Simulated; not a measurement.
## Settings compared: LiGaSnH

Input:

```yaml
crystal:
  lattice:
    - [2.035474, 3.52554, 0.0]
    - [-2.035474, 3.52554, 0.0]
    - [0.0, 0.0, 4.611891]
  atoms:
    - { symbol: H, position: [0.6667, 0.6666, 0.964] }
    - { symbol: Sn, position: [0.3333, 0.3334, 0.4465] }
    - { symbol: Ga, position: [0.6667, 0.6666, 0.6164] }
    - { symbol: Li, position: [0.0, 0.0, 0.0] }
  symmetry: { tolerance: 0.0003 }
kpoints:
  mp_grid: { grid: [5, 5, 4], shift: [0, 0, 0] }
magnetization:
  spin_polarized: false
scf:
  occupations: { method: gaussian, width: 0.0892 }
hamiltonian:
  pseudopotentials: { kind: paw }
  xc: r2scan
basis:
  ecutwfc: 500
output:
  forces: true
  stress: true
  eigenvalues: true
  write_density: true
  write_potential: true
  elf: true
  volumetric_format: npy
```

Launch command:

```bash
dft run input.yaml --threads 1 --pin off --max-ram 2560MiB --backend cpu --events-out ev --progress --plain --runs-dir out
```

Origin of the cell: a known structure type with other elements, at an estimated volume, so it need not be a known compound.

Output of this run (shortened):

```
Warning: the atoms were moved onto the symmetric positions of the space group found under crystal.symmetry.tolerance 3.0e-4 (fractional; no operation is sought that the atoms, as they stand i […]
Pseudopotentials: kind: paw
Pseudopotential: H, paw, valence charge 1, recommended cutoff 500 eV (meta_gga), H.paw
Pseudopotential: Sn, paw, valence charge 14, recommended cutoff 500 eV (meta_gga), Sn.paw
Pseudopotential: Ga, paw, valence charge 13, recommended cutoff 500 eV (meta_gga), Ga.paw
Pseudopotential: Li, paw, valence charge 3, recommended cutoff 500 eV (meta_gga), Li.paw
Functional definition: r2SCAN
  exchange = r2scan_x(k0 = k0, k1 = k1, a1 = a1)
  correlation = r2scan_c
Crystal: 4 atoms, lattice volume = 66.191 Å³
Basis set: ecut = 500 eV, 1667 PW (Γ), exchange–correlation on 120×120×144 points (64 copies of the dense FFT grid, shifted against one another)
[… 14 lines left out …]
Initial density: superposition of atomic densities (neutral atoms: chi_scale 0, normalization atom), corrected by the library's trained network
Functional: x = r2scan, c = r2scan; τ floored in thin density (d = 2e-4 eV/Å³)
SCF iter   1: F=—  HF=-10049.454350 eV  Δρ=6.75e-3  dr2=2.50e-2  dr2_τ=9.58e-3
SCF iter   2: F=—  HF=-10049.476138 eV  Δρ=2.10e-3  dr2=3.65e-3  dr2_τ=6.92e-5  defer=5
SCF iter   3: F=—  HF=-10049.476472 eV  Δρ=1.66e-3  dr2=2.25e-3  dr2_τ=1.78e-5  defer=5
SCF iter   4: F=—  HF=-10049.476670 eV  Δρ=4.87e-4  dr2=2.72e-4  dr2_τ=2.95e-6  defer=5
SCF iter   5: F=—  HF=-10049.476691 eV  Δρ=1.82e-4  dr2=3.87e-5  dr2_τ=2.14e-7  defer=5
SCF iter   6: F=—  HF=-10049.476696 eV  Δρ=5.28e-5  dr2=2.41e-6  dr2_τ=2.29e-8  defer=5
SCF iter   7: F=—  HF=-10049.476697 eV  Δρ=2.21e-5  dr2=4.07e-7  dr2_τ=5.16e-9  defer=5
SCF iter   8: F=-10049.476697 eV  HF=-10049.476697 eV  Δρ=6.20e-6  dr2=3.18e-8  dr2_τ=3.38e-10
SCF 1 converged in 8 iterations: F = -10049.476697 eV  dr2 = 3.18e-8
SCF converged after 8 iterations
Free energy (F): -10049.476697 eV
Harris-Foulkes:  -10049.476697 eV  (|F-HF|=2.41e-8)
Internal energy: -10049.463902 eV  (E = F + TS)
E sigma→0 (E₀):  -10049.470300 eV
Entropy (-TS):   -0.012795 eV (-3.199 meV/atom)
Fermi energy:    7.182555 eV
--- Per-component energies (eV) ---
  E_band       = -282.511057
  E_kinetic    = 341.300853
  E_local      = -3497.445919  (includes V_loc(G=0)·N_el)
  E_nonlocal   = 359.690892
  E_hartree    = 1749.004370
  E_xc         = -458.496580
  E_vxc        = -194.944538  (∫ρ·V_xc dr)
  E_paw        = -6182.939896  (= ΣΔE_a)
  E_vpaw       = -800.933625  (= ΣTr[D̂ρ^β])
  E_aug_tail   = -0.000544  (compensation charges beyond the density's cutoff)
  E_vtau       = 11.808234  (kinetic-family band-sum trace: ∫τ·v_τ [+ j·A + Jᵃ·Aᵃ] dr)
  E_ewald      = -2360.659327
  E_core_change = 0.082250  (= ΣΔE_core)
  E_smearing   = -0.012795  (= −TS)
  Σ components = -10049.476697   (vs F -10049.476697, Δ=0.00e0)
--- Forces (eV/Å), atoms counted from 1 ---
  atom   1  H     -0.000000     0.000000     0.504777
  atom   2  Sn     0.000000     0.000000    -1.240252
  atom   3  Ga    -0.000000    -0.000000     0.740990
  atom   4  Li     0.000000    -0.000000    -0.005579
  max |Σ_I F_I| component: 6.42e-5 eV/Å
--- Stress (GPa, compression-positive) ---
       10.683054       0.000000      -0.000000
        0.000000      10.683054       0.000000
       -0.000000       0.000000       5.408445
  P = ⅓ Tr σ = 8.9249 GPa (89.249 kbar)
```

The same input was run again with these changes:

1. `kpoints.mp_grid.grid` [5, 5, 4] → [2, 2, 2]
2. `scf.mixing.preconditioner` default → ldos; `hamiltonian.dispersion` default → d4
3. `scf.eigensolver.kind` default → davidson; `basis.xc_grid` default → 4
4. `scf.mixing.algorithm` default → broyden; `scf.mixing.beta` default → 0.9; `crystal.symmetry` { tolerance: 0.0003 } → { detect: false }; `kpoints.mp_grid.shift` [0, 0, 0] → [0.5, 0.5, 0.5]

| run | end | SCF iterations | P (GPa) | max force component (eV/Å) | moment (μB) | ΔE(σ→0) (meV/atom) |
| --- | --- | --- | --- | --- | --- | --- |
| base | converged | 8 | 8.92 | 1.240 | – | 0 |
| 1 | converged | 9 | 10.16 | 2.181 | – | 266.15 |
| 2 | converged | 9 | 8.27 | 1.237 | – | – |
| 3 | converged | 9 | 8.92 | 1.240 | – | 0.00 |
| 4 | converged | 9 | 9.51 | 1.030 | – | 6.69 |

Energies are compared only where functional, datasets, charge and starting cell are the same.

Not properties of the system: run 1 (too coarse or loose: `kpoints.mp_grid.grid` = [2, 2, 2]).

Caveats of the base run: no moments, though an odd count or open d shells may carry them; the k mesh is coarse if the cell is a metal.

The base run ran for 9.6 s on 1 thread of Arm Neoverse V2, on a shared host, peak memory 0.43 GiB, from the program's own first density.
